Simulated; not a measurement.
**Structures of CsNb: which is lowest?**

Plane-wave DFT with scalar-relativistic PAW potentials, cutoff 420 eV, Γ-centred meshes chosen by cell and gap, Gaussian smearing with energies taken to zero width. Every cell was relaxed (cell and atoms) in a run of its own, within the symmetry of its start. Functional: PBE.

Relaxed structures (starts from databases or built by putting these elements on another compound's sites):
A. P4/mmm, 2 atoms in the computed cell, a = 3.103 Å, c = 6.598 Å; sites (symmetry × multiplicity) Cs 4/mmm × 1, Nb 4/mmm × 1; start: built
B. Pnma, 8 atoms in the computed cell, a = 12.044 Å, b = 4.204 Å, c = 7.724 Å; sites (symmetry × multiplicity) Cs .m. × 4, Nb .m. × 4; start: built

Question: Rank them by energy. Could pressure change the order?

Answer:
| structure | group | E − E(lowest) (meV/atom) | V (Å³/atom) | gap on mesh (eV) |
| --- | --- | --- | --- | --- |
| B | Pnma | 0.0 | 48.89 | 0.00 |
| A | P4/mmm | 505 | 31.76 | 0.00 |

B is lowest, 505 meV/atom under A. A is denser by 17.12 Å³/atom, so pressure favours it: ΔE/ΔV, with ΔE in eV and 1 eV/Å³ = 160.2 GPa, gives about 4.7 GPa for equal enthalpy if both cells were rigid, a rough figure since the two compress differently. Other structures may lie lower than all of these, and vibrations aren't counted.

Spin-orbit coupling is left out, which matters for the bands of heavy elements.

Of two timed runs behind this (PBE cell relaxation; inputs of 2 to 8 atoms), the shorter took 4.1 min of wall time and the longer 9.9 min, on one thread of Intel Xeon Platinum 8375C (Ice Lake). Launch command: `dft run input.yaml --threads 1 --pin off --max-ram 2560MiB --backend cpu --events-out ev --progress --plain --runs-dir out`. The hosts were shared, and the program was a development build.
